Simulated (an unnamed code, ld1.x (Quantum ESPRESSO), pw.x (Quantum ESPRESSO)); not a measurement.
potassium (K): does the TM potential hold in the solid?

ld1.x (Quantum ESPRESSO) 7.5 input, shortened:

```
&input
   title='K', zed=19., rel=1, dft='PW', iswitch=3,
   config='[Ar] 3d-2 4s1 4p0'
 /
 &inputp
   pseudotype=2, tm=.true., lloc=0,
   nlcc=.true., new_core_ps=.true., rcore=1.90
 /
3
4P  2  1   0.00   0.00  3.65  3.65  0.0
3D  3  2  -2.00  -0.20  3.50  3.50  0.0
4S  1  0   1.00   0.00  3.55  3.55  0.0
 &test
   configts(1)='4s1 4p0'
 /
```

Atomic tests: cutoffs needed: 6 Ry and 6 Ry (the cutoffs (Ry, on a coarse ladder) from which the occupation-weighted sum of valence levels, in a spherical-Bessel basis at the reference potential, stays within 10 and 1 mRy of its value at 400 Ry); ghost test: no extra level below or beside the all-electron valence levels (p, d, s, f tested) (spherical-Bessel basis up to 400 Ry, 20 bohr box); largest excitation error: -6.5 meV (all-electron minus pseudo) for 4s0 4p1, out of 2 test configurations.

Crystal test: fcc K in pw.x 7.5, no spin, 9³ k-points, Fermi–Dirac smearing 0.01 Ry, cutoffs 50/200 Ry. The reference is all-electron LAPW (unnamed code) with the same functional, mesh and smearing; V0 and B0 come from Birch–Murnaghan fits to the pressures at five volumes. Errors are pseudo minus all-electron; Δ is the rms difference of the E(V) curves that follow from these fits, minima aligned, over ±6 % about the mean V0. Mesh and smearing are coarse, so the numbers serve the comparison and aren't converged zero-temperature values; the lattice is a test structure that the element need not adopt.

```csv
V (Å³/atom),P all-electron (GPa),P pseudo (GPa)
61.457,0.23,0.22
63.075,0.10,0.09
64.692,-0.01,-0.03
66.309,-0.11,-0.13
67.927,-0.20,-0.22
```

All-electron: a0 = 6.368 Å (V0 = 64.55 Å³/atom), B0 = 4.4 GPa.

Pseudopotential: mean pressure error (GPa): -0.02; a0 (Å): 6.360; a0 error (%): -0.12; B0 error (%): +1.7; Δ (meV/atom): 0.2.

**Question.** At the middle volume, how do free energy and pressure move when the wave cutoff is lowered (ecutrho kept at four times it)?

**Answer.**

```csv
cutoff (Ry),shift of F (meV/atom),shift of P (GPa)
22,+0.0,+0.00
30,+0.0,+0.00
40,+0.0,+0.00
```

The run at the middle volume (35 k-points, 6 iterations) took about 9.4 s on one core of a shared host (Neoverse-V1, 32 threads, 247 GiB, load 28).
